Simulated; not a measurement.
**Te on Ta(110): change of the work function**

Aim: the work function of Ta(110) at several coverages of Te (longbridge site), and the dipole that each adsorbate carries.

Calculated with an electronic-structure code; plane-wave DFT, PBE, built-in PAW.

### Step 1. Set-up

The cell holds 4 atoms: 4 Ta. Cell: a = 2.867 Å, b = 2.867 Å, c = 25.022 Å, α = 90.0°, β = 90.0°, γ = 70.5°. Vacuum lies along c.

### Step 2. The clean slab

The bare slab comes first, as the zero from which every change is counted. The two lowest layers are held at bulk places and the upper ones relax. The dipole correction removes the false field that a one-sided slab makes across the periodic vacuum, so each face gets a flat vacuum level of its own.

File input.yaml:

```yaml
crystal:
  lattice:
    - [2.3405234457, -1.655, 0.0]
    - [2.3405234457, 1.655, 0.0]
    - [0.0, 0.0, 25.0215703372]
  atoms:
    - { symbol: Ta, position: [0.0, 0.0, 0.3596896549] }
    - { symbol: Ta, position: [0.5, 0.5, 0.453229885] }
    - { symbol: Ta, position: [0.0, 0.0, 0.546770115] }
    - { symbol: Ta, position: [0.5, 0.5, 0.6403103451] }
kpoints:
  mp_grid: { grid: [11, 11, 1] }
hamiltonian:
  xc: pbe
scf:
  occupations: { method: fermi_dirac, width: 0.1 }
  convergence: { dr2_threshold: 1.0e-08 }
efield:
  axis: 3
  dipole_correction: true
  ramp_position: 0.97
  ramp_width: 0.06
relax:
  f_tol: 0.02
  max_steps: 60
  constraints: [{ sites: [0, 1] }]
output:
  write_potential: true
  write_density: true
  volumetric_format: npy
```

Run with:

```sh
dft run input.yaml --threads 4 --pin off --max-ram 6144MiB --backend cpu --events-out ev --progress --plain --runs-dir out
```

Numbers of over 12 decimals in the logs are rounded to 6 here.

What it wrote:

```text
Engine: dft, aarch64-unknown-linux-gnu
Pseudopotentials: kind: paw
Pseudopotential: Ta, paw, valence charge 13, recommended cutoff 420 eV (normal), Ta.paw
Functional definition: PBE
  parameter kappa = 0.804
  parameter beta = 0.066725
  exchange = pbe_x(kappa = kappa, mu = beta*pi^2/3)
  correlation = pbe_c(beta = beta)
Crystal: 4 atoms, lattice volume = 193.845 Å³
Basis set: ecut = 420 eV, 3793 PW (Γ), exchange–correlation on 40×40×360 points (8 copies of the dense FFT grid, shifted against one another)
Bands: 32, of which v1, the nominal top of the filled ones, is band 26 counted from 1 (25 counted from 0)
Symmetry: 4 space group operations
k-points: 36 of 121
Non-local potential: Ta, projectors of the file, l = 0: 3, l = 1: 2, l = 2: 2, l = 3: 1
PAW form: soft (Blöchl's): semilocal exchange-correlation on the pseudo side does not see the compensation charge
PAW one-centre angular grid: Ta, 590 points (default); XC on 64 Gauss nodes
Initial density: superposition of atomic densities (neutral atoms: chi_scale 0, normalization atom), corrected by the library's trained network
Initial wavefunctions: pseudopotential atomic-orbital guess
Functional: x = pbe(κ = 0.804, μ = 0.219515), c = pbe(β = 0.066725)
SCF iter   1: F=—  HF=-39726.816541 eV  |F-HF|=—  |Δ(HF+E_count)|=         —  Δρ=5.74e-3  dr2=1.29e0  ethr=1.77e-3  p=0.000 e·Å  D=2.87e-15 V/Å  ΔV_dip=-0.00 eV  dr2_dipole=4.39e-7  V_vac-E_F(+/−)=4.99/4.99 eV  ⟨swp⟩=7.2  Hψ=5576  notcnv=0
efield: sawtooth ramp at fractional position 0.9700 (set: `efield.ramp_position`, or a place that a band, a saddle search or an elastic batch's reference lends), width 0.0600; the density the first Hamiltonian is built on has a dipole p = 0.000 e·Å; the dipole correction subtracts the counter field D = 2.87e-15 V/Å, which shifts the + side's vacuum level by -0.00 eV against the − side's; the planar-averaged density in the ramp window peaks in size at 1.7e-5 e/Å³
preconditioner: auto → LDOS  [metal: Δε(μ)=0.046 eV  Ē_g=3.857 eV  σ=0.100 eV  W_gap=0.12  n_scr=16 (ndim 8)  ℏωp=11.9 eV  f_vac=0.544  D(μ)=5.13/eV (n_scr^D=16)  β→1.0]
SCF iter   2: F=—  HF=-39726.773630 eV  |F-HF|=—  |Δ(HF+E_count)|=   4.29e-2  Δρ=1.67e-3  dr2=2.11e-2  ethr=1.77e-3  p=0.000 e·Å  D=8.43e-6 V/Å  ΔV_dip=-0.00 eV  dr2_dipole=7.31e-7  V_vac-E_F(+/−)=4.81/4.81 eV  ⟨swp⟩=1.6  Hψ=1466  notcnv=0
SCF iter   3: F=—  HF=-39726.774083 eV  |F-HF|=—  |Δ(HF+E_count)|=   4.53e-4  Δρ=4.43e-4  dr2=2.61e-3  ethr=4.06e-5  p=-0.000 e·Å  D=-7.82e-7 V/Å  ΔV_dip=0.00 eV  dr2_dipole=1.41e-8  V_vac-E_F(+/−)=4.83/4.83 eV  ⟨swp⟩=2.1  Hψ=1567  notcnv=0
SCF iter   4: F=—  HF=-39726.774095 eV  |F-HF|=—  |Δ(HF+E_count)|=   1.19e-5  Δρ=1.28e-4  dr2=3.01e-5  ethr=5.02e-6  p=-0.000 e·Å  D=-7.56e-7 V/Å  ΔV_dip=0.00 eV  dr2_dipole=4.80e-10  V_vac-E_F(+/−)=4.82/4.82 eV  ⟨swp⟩=2.1  Hψ=1523  notcnv=0
SCF iter   5: F=—  HF=-39726.774098 eV  |F-HF|=—  |Δ(HF+E_count)|=   3.08e-6  Δρ=3.69e-5  dr2=2.38e-6  ethr=5.78e-8  p=-0.000 e·Å  D=-7.73e-7 V/Å  ΔV_dip=0.00 eV  dr2_dipole=1.96e-11  V_vac-E_F(+/−)=4.82/4.82 eV  ⟨swp⟩=3.1  Hψ=2302  notcnv=0
SCF iter   6: F=—  HF=-39726.773979 eV  |F-HF|=—  |Δ(HF+E_count)|=   1.19e-4  Δρ=1.37e-5  dr2=8.21e-7  ethr=4.58e-9  p=-0.000 e·Å  D=-2.30e-7 V/Å  ΔV_dip=0.00 eV  dr2_dipole=2.75e-12  V_vac-E_F(+/−)=4.82/4.82 eV  ⟨swp⟩=2.4  Hψ=2082  notcnv=0
SCF iter   7: F=—  HF=-39726.773979 eV  |F-HF|=—  |Δ(HF+E_count)|=   1.32e-7  Δρ=3.01e-6  dr2=2.00e-8  ethr=1.58e-9  p=-0.000 e·Å  D=-1.70e-7 V/Å  ΔV_dip=0.00 eV  dr2_dipole=8.98e-13  V_vac-E_F(+/−)=4.82/4.82 eV  ⟨swp⟩=2.3  Hψ=1940  notcnv=0
SCF iter   8: F=-39726.773979 eV  HF=-39726.773979 eV  |F-HF|=6.36e-9  |Δ(HF+E_count)|=   5.46e-8  Δρ=8.65e-7  dr2=2.50e-9  ethr=1.92e-11  p=-0.000 e·Å  D=-6.89e-8 V/Å  ΔV_dip=0.00 eV  dr2_dipole=8.68e-14  V_vac-E_F(+/−)=4.82/4.82 eV  ⟨swp⟩=10.8  Hψ=8617  notcnv=0
SCF 1 converged in 8 iterations: F = -39726.773979 eV  dr2 = 2.50e-9
  greatest PAW one-centre occupation: 0.999 electrons in one spin orbital (limit 2), on the Ta atom at site 3 (counted from 0), in its partial waves of l = 0
relax step   1: F+E_penalty+E_count = -39726.77397877 eV  Δ(F+E_penalty+E_count) = +0.000e0 eV  max|allowed force component| = 4.103e-1 eV/Å  Δτ_max = 0.0000 Å  (8 SCF iters, accepted)
Initial density: handed on by an earlier stage of this run
Initial wavefunctions: those handed on with the density
iter 1 solved again at ethr=2.45e-3 eV; its pass at ethr=3.10e-3 eV (dr2=1.27e0 eV) is discarded
SCF iter   1: F=—  HF=-39726.851561 eV  |F-HF|=—  |Δ(HF+E_count)|=         —  Δρ=1.00e-2  dr2=1.16e0  ethr=2.45e-3  p=0.000 e·Å  D=9.13e-7 V/Å  ΔV_dip=-0.00 eV  dr2_dipole=9.11e-3  V_vac-E_F(+/−)=4.85/4.85 eV  ⟨swp⟩=1.0  Hψ=4664  notcnv=0
efield: sawtooth ramp at fractional position 0.9700 (set: `efield.ramp_position`, or a place that a band, a saddle search or an elastic batch's reference lends), width 0.0600; the density the first Hamiltonian is built on has a dipole p = 0.000 e·Å; the dipole correction subtracts the counter field D = 9.13e-7 V/Å, which shifts the + side's vacuum level by -0.00 eV against the − side's; the planar-averaged density in the ramp window peaks in size at 9.5e-6 e/Å³
preconditioner: auto → LDOS  [metal: Δε(μ)=0.019 eV  Ē_g=3.964 eV  σ=0.100 eV  W_gap=0.05  n_scr=16 (ndim 8)  ℏωp=11.9 eV  f_vac=0.554  D(μ)=4.72/eV (n_scr^D=16)  β→1.0]
SCF iter   2: F=—  HF=-39726.787297 eV  |F-HF|=—  |Δ(HF+E_count)|=   6.43e-2  Δρ=5.89e-3  dr2=3.23e-1  ethr=2.23e-3  p=0.015 e·Å  D=1.39e-2 V/Å  ΔV_dip=-0.35 eV  dr2_dipole=2.01e-4  V_vac-E_F(+/−)=4.47/4.81 eV  ⟨swp⟩=3.0  Hψ=1855  notcnv=0
SCF iter   3: F=—  HF=-39726.754314 eV  |F-HF|=—  |Δ(HF+E_count)|=   3.30e-2  Δρ=1.75e-3  dr2=2.77e-2  ethr=6.20e-4  p=0.007 e·Å  D=6.07e-3 V/Å  ΔV_dip=-0.15 eV  dr2_dipole=7.87e-4  V_vac-E_F(+/−)=4.68/4.83 eV  ⟨swp⟩=3.0  Hψ=2217  notcnv=0
SCF iter   4: F=—  HF=-39726.750418 eV  |F-HF|=—  |Δ(HF+E_count)|=   3.90e-3  Δρ=4.06e-4  dr2=6.06e-4  ethr=5.33e-5  p=0.007 e·Å  D=6.51e-3 V/Å  ΔV_dip=-0.16 eV  dr2_dipole=7.52e-7  V_vac-E_F(+/−)=4.66/4.82 eV  ⟨swp⟩=2.8  Hψ=1965  notcnv=0
SCF iter   5: F=—  HF=-39726.750615 eV  |F-HF|=—  |Δ(HF+E_count)|=   1.96e-4  Δρ=1.22e-4  dr2=5.70e-5  ethr=1.17e-6  p=0.007 e·Å  D=6.34e-3 V/Å  ΔV_dip=-0.16 eV  dr2_dipole=2.47e-6  V_vac-E_F(+/−)=4.66/4.82 eV  ⟨swp⟩=2.1  Hψ=1658  notcnv=0
SCF iter   6: F=—  HF=-39726.750625 eV  |F-HF|=—  |Δ(HF+E_count)|=   9.98e-6  Δρ=3.78e-5  dr2=1.88e-5  ethr=1.10e-7  p=0.007 e·Å  D=6.09e-3 V/Å  ΔV_dip=-0.15 eV  dr2_dipole=5.48e-6  V_vac-E_F(+/−)=4.67/4.82 eV  ⟨swp⟩=2.3  Hψ=1795  notcnv=0
SCF iter   7: F=—  HF=-39726.750624 eV  |F-HF|=—  |Δ(HF+E_count)|=   5.29e-7  Δρ=1.61e-5  dr2=3.10e-6  ethr=3.61e-8  p=0.006 e·Å  D=6.02e-3 V/Å  ΔV_dip=-0.15 eV  dr2_dipole=1.94e-7  V_vac-E_F(+/−)=4.67/4.82 eV  ⟨swp⟩=1.8  Hψ=1354  notcnv=0
SCF iter   8: F=—  HF=-39726.750503 eV  |F-HF|=—  |Δ(HF+E_count)|=   1.21e-4  Δρ=3.36e-6  dr2=5.29e-8  ethr=5.96e-9  p=0.006 e·Å  D=5.94e-3 V/Å  ΔV_dip=-0.15 eV  dr2_dipole=1.88e-9  V_vac-E_F(+/−)=4.67/4.82 eV  ⟨swp⟩=2.1  Hψ=1393  notcnv=0
SCF iter   9: F=-39726.750503 eV  HF=-39726.750503 eV  |F-HF|=8.24e-9  |Δ(HF+E_count)|=   3.30e-8  Δρ=1.21e-6  dr2=7.33e-9  ethr=1.92e-11  p=0.006 e·Å  D=5.93e-3 V/Å  ΔV_dip=-0.15 eV  dr2_dipole=1.38e-9  V_vac-E_F(+/−)=4.67/4.82 eV  ⟨swp⟩=11.3  Hψ=9180  notcnv=0
SCF 2 converged in 9 iterations: F = -39726.750503 eV  dr2 = 7.33e-9
  greatest PAW one-centre occupation: 1.000 electrons in one spin orbital (limit 2), on the Ta atom at site 3 (counted from 0), in its partial waves of l = 0
relax step   2: F+E_penalty+E_count = -39726.75050280 eV  Δ(F+E_penalty+E_count) = +2.348e-2 eV  max|allowed force component| = 8.002e-1 eV/Å  Δτ_max = 0.1925 Å  (9 SCF iters, rejected (line search))
iter 1 solved again at ethr=8.74e-4 eV; its pass at ethr=3.10e-3 eV (dr2=4.55e-1 eV) is discarded
SCF iter   1: F=—  HF=-39726.828477 eV  |F-HF|=—  |Δ(HF+E_count)|=         —  Δρ=5.81e-3  dr2=4.52e-1  ethr=8.74e-4  p=0.006 e·Å  D=5.93e-3 V/Å  ΔV_dip=-0.15 eV  dr2_dipole=6.56e-3  V_vac-E_F(+/−)=4.65/4.80 eV  ⟨swp⟩=1.4  Hψ=4051  notcnv=0
efield: sawtooth ramp at fractional position 0.9700 (set: `efield.ramp_position`, or a place that a band, a saddle search or an elastic batch's reference lends), width 0.0600; the density the first Hamiltonian is built on has a dipole p = 0.006 e·Å; the dipole correction subtracts the counter field D = 5.93e-3 V/Å, which shifts the + side's vacuum level by -0.15 eV against the − side's; the planar-averaged density in the ramp window peaks in size at 5.6e-6 e/Å³
preconditioner: auto → LDOS  [metal: Δε(μ)=0.009 eV  Ē_g=3.837 eV  σ=0.100 eV  W_gap=0.02  n_scr=16 (ndim 8)  ℏωp=11.9 eV  f_vac=0.547  D(μ)=5.41/eV (n_scr^D=16)  β→1.0]
SCF iter   2: F=—  HF=-39726.801798 eV  |F-HF|=—  |Δ(HF+E_count)|=   2.67e-2  Δρ=3.15e-3  dr2=6.56e-2  ethr=8.70e-4  p=-0.002 e·Å  D=-2.17e-3 V/Å  ΔV_dip=0.05 eV  dr2_dipole=3.34e-3  V_vac-E_F(+/−)=4.88/4.82 eV  ⟨swp⟩=2.8  Hψ=1790  notcnv=0
SCF iter   3: F=—  HF=-39726.794876 eV  |F-HF|=—  |Δ(HF+E_count)|=   6.92e-3  Δρ=1.10e-3  dr2=1.29e-2  ethr=1.26e-4  p=0.002 e·Å  D=2.33e-3 V/Å  ΔV_dip=-0.06 eV  dr2_dipole=1.21e-3  V_vac-E_F(+/−)=4.76/4.82 eV  ⟨swp⟩=2.7  Hψ=2252  notcnv=0
SCF iter   4: F=—  HF=-39726.793422 eV  |F-HF|=—  |Δ(HF+E_count)|=   1.45e-3  Δρ=2.91e-4  dr2=9.55e-4  ethr=2.48e-5  p=0.002 e·Å  D=1.91e-3 V/Å  ΔV_dip=-0.05 eV  dr2_dipole=1.97e-4  V_vac-E_F(+/−)=4.77/4.82 eV  ⟨swp⟩=2.0  Hψ=1522  notcnv=0
SCF iter   5: F=—  HF=-39726.793404 eV  |F-HF|=—  |Δ(HF+E_count)|=   1.77e-5  Δρ=8.61e-5  dr2=4.85e-5  ethr=1.84e-6  p=0.002 e·Å  D=1.92e-3 V/Å  ΔV_dip=-0.05 eV  dr2_dipole=2.48e-6  V_vac-E_F(+/−)=4.77/4.82 eV  ⟨swp⟩=2.1  Hψ=1527  notcnv=0
SCF iter   6: F=—  HF=-39726.793388 eV  |F-HF|=—  |Δ(HF+E_count)|=   1.64e-5  Δρ=2.46e-5  dr2=1.70e-6  ethr=9.33e-8  p=0.002 e·Å  D=2.06e-3 V/Å  ΔV_dip=-0.05 eV  dr2_dipole=6.54e-8  V_vac-E_F(+/−)=4.77/4.82 eV  ⟨swp⟩=2.5  Hψ=2015  notcnv=0
SCF iter   7: F=—  HF=-39726.793267 eV  |F-HF|=—  |Δ(HF+E_count)|=   1.20e-4  Δρ=8.43e-6  dr2=2.74e-7  ethr=3.28e-9  p=0.002 e·Å  D=2.11e-3 V/Å  ΔV_dip=-0.05 eV  dr2_dipole=2.10e-8  V_vac-E_F(+/−)=4.77/4.82 eV  ⟨swp⟩=2.7  Hψ=2147  notcnv=0
SCF iter   8: F=—  HF=-39726.793268 eV  |F-HF|=—  |Δ(HF+E_count)|=   1.69e-7  Δρ=2.38e-6  dr2=3.63e-8  ethr=5.27e-10  p=0.002 e·Å  D=2.16e-3 V/Å  ΔV_dip=-0.05 eV  dr2_dipole=9.53e-12  V_vac-E_F(+/−)=4.76/4.82 eV  ⟨swp⟩=2.1  Hψ=1551  notcnv=0
SCF iter   9: F=-39726.793268 eV  HF=-39726.793268 eV  |F-HF|=2.09e-9  |Δ(HF+E_count)|=   2.41e-8  Δρ=8.53e-7  dr2=4.12e-9  ethr=1.92e-11  p=0.002 e·Å  D=2.18e-3 V/Å  ΔV_dip=-0.05 eV  dr2_dipole=3.68e-10  V_vac-E_F(+/−)=4.76/4.82 eV  ⟨swp⟩=10.7  Hψ=8746  notcnv=0
SCF 3 converged in 9 iterations: F = -39726.793268 eV  dr2 = 4.12e-9
relax step   3: F+E_penalty+E_count = -39726.79326767 eV  Δ(F+E_penalty+E_count) = -1.929e-2 eV  max|allowed force component| = 1.481e-2 eV/Å  Δτ_max = 0.0866 Å  (9 SCF iters, accepted)
NSCF: frozen V_eff on 36 k-points
the search or the solves at the SCF's close seem to have found levels that the self-consistency loop had missed (the run counts 1). By its estimate they hold under 1e-12 electrons; where the run keeps them, the occupations were computed again with them
SCF converged after 9 iterations
Free energy (F): -39726.793268 eV
Harris-Foulkes:  -39726.793268 eV  (|F-HF|=2.09e-9)
Internal energy: -39726.619239 eV  (E = F + TS)
E sigma→0 (E₀):  -39726.706253 eV
Entropy (-TS):   -0.174029 eV (-43.507 meV/atom)
Fermi energy:    4.111105 eV
Dipole field:    D = 0.002208 V/Å  (p = 0.002365 e·Å, saw-weighted, corrected)
Work function:   Φ+ = 4.7634 eV   Φ− = 4.8186 eV
Levels:          The Fermi level and band energies are counted from a zero that moves with the ramp; work functions are not
--- Per-component energies (eV) ---
  E_band       = -1175.886430
  E_kinetic    = 1457.869717
  E_local      = -55602.795316  (includes V_loc(G=0)·N_el)
  E_nonlocal   = 59.711656
  E_hartree    = 27085.726388
  E_xc         = -870.120434
  E_vxc        = -811.224902  (∫ρ·V_xc dr)
  E_paw        = -33585.923396  (= ΣΔE_a)
  E_vpaw       = -450.909322  (= ΣTr[D̂ρ^β])
  E_aug_tail   = 0.000571  (compensation charges beyond the density's cutoff)
  E_efield     = 0.000003  (sawtooth field / dipole correction)
  E_vefield    = 0.002354  (∫n·V_field dr)
  E_ewald      = 21728.911572
  E_smearing   = -0.174029  (= −TS)
  E_closure    = -0.000000  (closes the sum)
  Σ components = -39726.793268   (vs F -39726.793268, Δ=0.00e0)
--- Forces (eV/Å), atoms counted from 1 ---
  atom   1  Ta     0.00000000     0.00000000     0.43185865
  atom   2  Ta     0.00000000     0.00000000    -0.43830927
  atom   3  Ta     0.00000000     0.00000000    -0.00836148
  atom   4  Ta     0.00000000     0.00000000     0.01481170
  max |Σ_I F_I| component: 3.93e-7 eV/Å
--- Band table (eV; the first three rows and the last of 36) ---
  k-point 0: bands = [... 22 lower, 3.5810, 3.8003, 3.9062, 4.4734, 4.5172, 4.6568, 5.1217, 5.3437, ... 2 higher]
  k-point 1: bands = [... 22 lower, 3.4820, 3.7735, 3.9079, 4.2246, 4.4284, 4.7556, 5.0015, 5.2219, ... 2 higher]
  k-point 2: bands = [... 22 lower, 3.3103, 3.5831, 3.7412, 3.8835, 4.0548, 4.2846, 5.3467, 5.5402, ... 2 higher]
  k-point 35: bands = [... 22 lower, 2.8106, 3.3602, 3.9139, 5.4541, 5.5909, 6.2755, 6.5731, 6.8718, ... 2 higher]
--- Relaxed structure (3 steps of the walk, 2 accepted, 0 SCFs on fresh bases) ---
  F+E_penalty+E_count = -39726.79326767 eV   max|allowed force component| = 1.481e-2 eV/Å
  atoms:
    - { symbol: Ta, position: [0.0, 0.0, 0.3596896549] }
    - { symbol: Ta, position: [0.5, 0.5, 0.453230] }
    - { symbol: Ta, position: [0.0, 0.0, 0.546963] }
    - { symbol: Ta, position: [0.5, 0.5, 0.636847] }
```

Elapsed: 15 s, on 4 threads of Arm Neoverse V1, shared host; peak memory 0.55 GiB.

Relaxation path:

```
step  energy less that of the first step (eV)  largest force component (eV/Å)
   1                                   0.0000                          0.4103
   2                                   0.0235                          0.8002
   3                                  -0.0193                          0.0148
```

Relaxation step 2 was tried and not accepted.

Forces are held to the 4 operations that the run works with; a distortion that breaks them can't arise in this run.

The atoms that moved most (Å):

```
atom     dx     dy      dz  length
 Ta4  0.000  0.000  -0.087   0.087
```

The relaxed structure:

```xyz
4
Lattice="2.3405 -1.6550 0.0000 2.3405 1.6550 0.0000 0.0000 0.0000 25.0216" Properties=species:S:1:pos:R:3
Ta    0.0000    0.0000    9.0000
Ta    2.3405    0.0000   11.3405
Ta    0.0000    0.0000   13.6859
Ta    2.3405    0.0000   15.9349
```

Numbers from this step:

```yaml
energy_at_zero_smearing: -39726.7063 eV
work_function_upper_face: 4.763 eV
work_function_lower_face: 4.819 eV
dipole_along_the_normal: 0.002365 e·Å
step_between_the_vacuum_levels: -0.05524 eV
```

Running mean over 2.341 Å of the planar mean; the ramp of the sawtooth is left out. Table of electron's electrostatic potential energy less the Fermi level by z:

z (Å), electron's electrostatic potential energy less the Fermi level (eV) and a bar from the least value:
```
      3.5        4.8 ##############################
      4.0        4.8 ##############################
      4.5        4.8 ##############################
      5.0        4.8 ##############################
      5.5        4.8 ##############################
      6.0        4.6 ##############################
      6.5        4.2 #############################
      7.0        3.0 ##########################
      7.5       -0.2 ####################
      8.0       -5.2 ###########
      8.5       -8.9 ####
      9.0      -10.1 #
      9.5      -10.1 #
     10.0      -10.0 ##
     10.5      -10.0 ##
     11.0      -10.0 ##
     11.5      -10.0 ##
     12.0      -10.0 ##
     12.5       -9.9 ##
     13.0       -9.9 ##
     13.5      -10.0 ##
     14.0      -10.3 #
     14.5      -10.7 
     15.0      -10.9 
     15.5      -10.6 #
     16.0      -10.1 #
     16.5       -8.6 ####
     17.0       -4.6 ############
     17.5        0.3 #####################
     18.0        3.2 ###########################
     18.5        4.2 #############################
     19.0        4.6 ##############################
     19.5        4.7 ##############################
     20.0        4.7 ##############################
     20.5        4.8 ##############################
     21.0        4.8 ##############################
     21.5        4.8 ##############################
```

The relaxation took 3 steps and lowered the energy by 0.019 eV; the largest force on the free atoms ends at 0.015 eV/Å.

The work function of the upper face is 4.76 eV.

[end of part 1 of 5]

[Logs are printed without paths, hosts, clocks, repeated set-up lines and the standing remarks that a program may print on its own settings, such as how far it seeks lower states.]

[Hosts, paths, dates, database ids (printed as entryN), source tags and the programs' standing remarks are cut or masked in the printed files.]

[Maps of the electrostatic potential energy from the program leave out the sawtooth potential of an applied field or a dipole correction, so their vacuum need not be flat; planar profiles and work functions include it.]
